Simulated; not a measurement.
## Two states of GdGeSe

```
Ge Gd Se
1.0
     0.00370    3.93235    0.00255
     3.94819    0.00370    0.01528
     1.94271    1.96249   -8.48680
Ge Gd Se
2 2 2
Cartesian
  0.0443 1.8125 -0.0475
  3.8898 5.8811 -8.4490
  1.9868 1.9899 -5.9601
  4.0854 3.7411 -2.2839
  2.0902 1.7891 -3.2042
  4.0690 3.9641 -5.3388
```

Single point with PBE. Cutoff 420 eV, PAW datasets, 5×5×2 (shifted by 0.5, 0.5, 0.5 steps) k mesh, methfessel-paxton filling (width 0.0228 eV).

State A: Gd3 up, Gd4 up (collinear spin). State B: Gd3 up, Gd4 down (collinear spin).

**Question.** Which state is lower, and how do they differ?

**Answer.** They are level within 1 meV an atom.

| state | free energy (meV/atom) | largest moment in a small sphere (μB) | net moment (μB/cell) | gap on mesh (eV) | pressure (GPa) | largest force (eV/Å) |
| --- | --- | --- | --- | --- | --- | --- |
| A | 0.9 | 6.93 | 13.98 | metal | 4.9 | 1.26 |
| B | 0.0 | 6.95 | 0.23 | metal | 4.8 | 1.27 |

Origin: a cell with some sites substituted, so it need not be a known compound. Caveats: the k mesh is coarse if the cell is a metal; f shells without a U or exact exchange are poorly placed.

Cost: of two timed runs behind this (inputs of 6 atoms), the shorter took 42 s of wall time and the longer 55 s, on one thread (processor not recorded). The program was a development build.
